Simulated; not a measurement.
SiO2 (P-3m1) at 3 levels of theory

One geometry, relaxed with PBE+D3(BJ); plane waves with PAW potentials, scalar-relativistic. No spin polarisation. Gaps are the least over mesh and band path; pressure is positive in compression, and isn't given for hybrids.

```
Si O
1.0
     2.68647    0.00000    0.00000
    -1.34323    2.32655    0.00000
     0.00000    0.00000    4.59926
Si O
1 2
Direct
  0.00000 0.00000 0.00000
  0.33333 0.66667 0.19908
  0.66667 0.33333 0.80092
```

```tsv
level	cutoff (eV)	k mesh	gap (eV)	pressure (GPa)
PBE+D3(BJ)	420	12×12×6	6.15	0.0
r2SCAN	500	12×12×6	6.99	-4.8
HSE06	420	6×6×4	8.13	-
```

The cell holds layers, chains or molecules whose binding is poorly described in rows without D3.

The cell was found from a structure generator's guess, not taken from experiment.

Cost: 4 of the runs behind this (inputs of 3 atoms) took 6.6 to 68 s of wall time each, on one thread of Intel Xeon 6975P-C (Granite Rapids). The hosts were shared, and the program was a development build.
